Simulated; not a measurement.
The cell is YAl3N4 as one 8-atom ordering (P3m1) on the wurtzite lattice; cell and atoms were relaxed with r2SCAN. Space group P3m1 (No. 156), trigonal; conventional cell a = 3.250 Å, c = 10.619 Å, 12.14 Å³ an atom. Al is surrounded by 4 N at 1.89–1.96 Å; Al is surrounded by 4 N at 1.88–1.95 Å; Al is surrounded by 4 N at 1.90–1.95 Å; Y is surrounded by 4 N at 2.12–2.36 Å; N is surrounded by 4 Al at 1.89–1.95 Å; N is surrounded by 1 Al at 1.88 Å and 3 Y at 2.12 Å; N is surrounded by 4 Al at 1.90–1.95 Å; N is surrounded by 3 Al at 1.96 Å and 1 Y at 2.36 Å.

```cif
data_structure
_symmetry_space_group_name_H-M 'P 1'
_symmetry_Int_Tables_number 1
_cell_length_a 3.2497
_cell_length_b 3.2497
_cell_length_c 10.6192
_cell_angle_alpha 90.000
_cell_angle_beta 90.000
_cell_angle_gamma 120.000
_cell_volume 97.12
loop_
_atom_site_label
_atom_site_type_symbol
_atom_site_fract_x
_atom_site_fract_y
_atom_site_fract_z
_atom_site_occupancy
Al1 Al 0.33333 0.66667 0.02200 1
Al2 Al 0.33333 0.66667 0.47829 1
Al3 Al 0.66667 0.33333 0.24999 1
Y1 Y 0.66667 0.33333 0.74697 1
N1 N 0.33333 0.66667 0.20030 1
N2 N 0.33333 0.66667 0.65497 1
N3 N 0.66667 0.33333 0.42862 1
N4 N 0.66667 0.33333 0.96887 1
```

The questions ask for values computed with a PAW code on this geometry. (Calculated; non-magnetic; the phase may be known or hypothetical.)

Given (12×12×4 mesh): With r2SCAN the valence top lies at K and the conduction bottom at Γ, 2.82 eV higher; the smallest vertical gap, at K, is 2.99 eV.

Task: What does PBE give for the gap (12×12×4 mesh)?

Result: PBE gives an indirect gap of 2.38 eV, from K to Γ; the least direct gap is 2.63 eV at K. The gap differs by -0.44 eV from r2SCAN's.

Task: How does the gap change from r2SCAN to PBE+SOC (12×12×4)?

Result: PBE+SOC gives an indirect gap of 2.38 eV, from K to Γ; the least direct gap is 2.59 eV at K. Spin-orbit coupling itself accounts for -0.003 eV. The gap differs by -0.44 eV from r2SCAN's.

Task: How does the gap change from r2SCAN to HSE06 (6×6×2)?

Result: The HSE06 gap is indirect, 3.45 eV (K to Γ), below the direct gap of 3.70 eV at K. The gap differs by +0.63 eV from r2SCAN's.

Task: What do these levels agree on?

Result: r2SCAN covers 41 % of the step from PBE to HSE06, while HSE06 needs about 5 times r2SCAN's rough cost (on a coarser mesh). Spin-orbit coupling moves the least or the direct gap by up to 0.03 eV, so it can be left out where a tenth of an eV counts. All these functionals give a gap of the same kind, indirect.

Only the levels marked +SOC include spin-orbit coupling.

Cost: 7 timed runs behind this (inputs of 8 atoms) took 4.7 to 42 s of wall time each (median 18 s), on 4 threads of Intel Xeon Platinum 8488C (Sapphire Rapids). Among them: PBE band structure, 4.7 s; r2SCAN single point, 7.4 s; PBE relaxation, 17 s; r2SCAN relaxation, 18 s; HSE06 single point, 40 s. Launch command: `dft run input.yaml --threads 4 --pin off --max-ram 6451MiB --backend cpu --events-out ev --progress --plain --runs-dir out`. This isn't a like-for-like benchmark. The hosts were shared, and the program was a development build.
